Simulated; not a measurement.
# What DFT gives for ZrGaSnH

```xyz
4
Lattice="4.1565 0.0000 0.0000 -2.0783 3.5997 0.0000 0.0000 0.0000 4.8133" Properties=species:S:1:pos:R:3 pbc="T T T"
Zr    0.0000    0.0000    0.0000
Sn   -0.0002    2.3999    2.1761
H     2.0785    1.1998    4.5081
Ga    2.0785    1.1998    2.8908
```

Level: r2SCAN, no spin polarisation; 500 eV; 9×9×7 Γ-centred mesh; fermi-dirac occupations (width 0.1 eV); the program, fixed geometry.

**Question.** What happens at the Fermi level?

**Answer.** It is a metal, with about 3.6 states/eV a cell as the mean within 0.25 eV of the Fermi level, mostly Zr d (74 %).

**Question.** Which element gives electrons and which takes them?

**Answer.** Bader charges in e: Zr +1.35, Ga -0.13, Sn -0.61, H -0.61. In the mean Zr gives up most and H takes most.

**Question.** What do density and ELF say about some of the short contacts?

**Answer.** H–Ga at 1.62 Å: least valence density 0.65 e/Å³ and ELF 0.46 there. Zr–H at 2.42 Å: least valence density 0.18 e/Å³ and ELF 0.14 there. Sn–Ga at 2.50 Å: least valence density 0.44 e/Å³ and ELF 0.54 there. These are pseudo-fields; inside the PAW spheres they differ from the all-electron ones.

**Question.** Which atom feels the largest force, and which way?

**Answer.** The largest is on H3: 1.63 eV/Å, components (0.00, 0.00, 1.63). It makes 180° with the line to a nearest neighbour, Ga4 at 1.62 Å, pointing away from it.

**Question.** What does the stress say?

**Answer.** The pressure is 0.4 GPa (compression positive), so with the atoms held at these fractions the cell is close to zero pressure; the forces are large, so a full relaxation may end otherwise. The principal stresses -0.1, -0.1, 1.4 GPa differ, so its shape would change too.

**Question.** Is it stable against the elements?

**Answer.** 0.28 eV an atom against the elements' usual phases (free molecules for gases, crystals otherwise, with no correction for O₂ or N₂), so at this geometry it isn't bound against them. Relaxing would lower it.

Origin: a known structure type with other elements, at an estimated volume, so it need not be a known compound. Caveats: atoms or cell far from equilibrium.

Timing: the run behind this (4 atoms in its input) took 52 s (wall time) on one thread (processor not recorded). The program was a development build.
